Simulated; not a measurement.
Structure relaxation of Hf3I

Level of theory: DFT PBE, scalar-relativistic, plane waves, PAW. Cutoff 420 eV, Γ-centred k mesh, Gaussian smearing, no spin polarisation in the final step.

The start puts Hf3I on the anti-ReO3 structure type (Pm-3m, No. 221), with I in place of Re, Hf in place of O, at a guessed volume.

```yaml
crystal:
  lattice:
    - [5.03744, 0.00000, 0.00000]
    - [0.00000, 5.03744, 0.00000]
    - [0.00000, 0.00000, 5.03744]
  atoms:
    - { symbol: Hf, position: [0.50000, 0.00000, 0.00000] }
    - { symbol: Hf, position: [0.00000, 0.50000, 0.00000] }
    - { symbol: Hf, position: [0.00000, 0.00000, 0.50000] }
    - { symbol: I, position: [0.00000, 0.00000, 0.00000] }
```

Cell and atoms relax at zero pressure; the relaxation can't lower the symmetry of the start. After a coarse first stage the cell is made exact in the group found at 0.06 Å.

Energies over the elements count from the elements' standard structures at the same level, with no empirical corrections.

**Question.** Describe the relaxed structure.

**Answer.** It keeps Pm-3m (No. 221). The result has the ReO3 structure. Conventional cell: a = 5.285 Å. Hf has 2 I at 2.64 Å; I is coordinated by 6 Hf at 2.64 Å.

```
Hf I
1.0
     5.28490    0.00000    0.00000
     0.00000    5.28490    0.00000
     0.00000    0.00000    5.28490
Hf I
3 1
Direct
  0.50000 0.00000 0.00000
  0.00000 0.50000 0.00000
  0.00000 0.00000 0.50000
  0.00000 0.00000 0.00000
```

**Question.** What are its volume, energy, density and gap?

**Answer.** The volume per atom is 36.90 Å³. The density is 7.45 g/cm³, the energy over the elements is 2.04 eV/atom and the gap on the 10×10×10 mesh is 0 eV (a metal).

The final run used a 10×10×10 mesh on its 4-atom cell and 0.10 eV smearing. The k mesh leaves about 4 meV/atom of noise in metals. Spin–orbit coupling is left out. Symmetry constrained the relaxation, so the result can be a saddle point.

Cost: 3 runs of about 1.2 core-minutes in all, on Intel Xeon 6975P-C (Granite Rapids) (shared hosts).